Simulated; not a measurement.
# LaTe (rocksalt): zero-pressure volume and bulk modulus with RPBE

An exercise on one series of results from a longer session: the logs are not shown, and one member is left open.

Program: an electronic-structure code. Level of theory: DFT RPBE, scalar-relativistic, plane waves, PAW. These are calculated values, not measurements.

2 further runs of the same task are left out: 1 for a known fault of the program, 1 that didn't finish.

## The starting structure

The structure is cubic, space group Fm-3m (No. 225). The conventional cell has a = 6.422 Å, b = 6.422 Å, c = 6.422 Å, α = 90.00°, β = 90.00°, γ = 90.00°. La (site symmetry m-3m) has 6 Te at 3.21 Å as nearest neighbours. Te (site symmetry m-3m) is surrounded by 6 La at 3.21 Å.

Structure file:

```
La Te
1.0
     0.00000    3.21100    3.21100
     3.21100    0.00000    3.21100
     3.21100    3.21100    0.00000
La Te
1 1
Direct
  0.50000 0.50000 0.50000
  0.00000 0.00000 0.00000
```

An earlier run on this cell at PBE gave 1.73 GPa at 33.107 Å³/atom (6×6×6 mesh), metallic.

Set-up of the first run:

input.yaml reads:

```yaml
crystal:
  lattice:
    - [0.0, 3.2110005518, 3.2110005518]
    - [3.2110005518, 0.0, 3.2110005518]
    - [3.2110005518, 3.2110005518, 0.0]
  atoms:
    - { symbol: La, position: [0.5, 0.5, 0.5] }
    - { symbol: Te, position: [0.0, 0.0, 0.0] }
basis:
  ecutwfc: 420
  ecutrho_ratio: 4
kpoints:
  mp_grid: { grid: [6, 6, 6] }
hamiltonian:
  xc: rpbe
scf:
  occupations: { method: gaussian, width: 0.05 }
output:
  forces: true
  stress: true
  eigenvalues: true
```

Launch:

```bash
> dft run input.yaml --threads 4 --pin off --max-ram 6144MiB --backend cpu --events-out ev --progress --plain --runs-dir out
```

Steps of the session up to this table: At the given cell; Stepping to 33.821 Å³/atom; Stepping to 35.035 Å³/atom; Volume × 0.98 of the new zero; Volume × 1.02 of the new zero; Volume × 0.96 of the new zero; Volume × 1.04 of the new zero.

One table of the session follows, with a row left open; its other results are not shown here.

It belongs to the step «Energy and pressure against volume». 

```
volume (Å³/atom)  energy (meV/atom)  pressure (GPa)
          33.634               9.44            2.25
          34.335                  ?               ?
          35.035               0.00            0.00
          35.736               2.14           -0.95
          36.437               8.21           -1.80
```

Q: Estimate the row for volume (Å³/atom) = 34.335 from the others.

Worked estimate for «energy (meV/atom)». A straight line through the neighbours (33.634, 9.44) and (35.035, 0.00) gives 9.44 + (0.00 − 9.44) × (34.335 − 33.634) / (35.035 − 33.634) = 4.72; a parabola fitted to 3 rows on both sides gives 2.43.

The run gave: energy (meV/atom): 2.27; pressure (GPa): 1.06. In «energy (meV/atom)» the line misses by +2.45 and the parabola by +0.16.

Wall-clock times with 2 atoms in the input, where recorded: PBE single point, 1 s; RPBE single point (7 runs), 1.2 s each. They ran on 4 threads of Arm Neoverse N1. The times give a sense of scale, and aren't a controlled comparison. The hosts were shared with other jobs. The program was a development build.
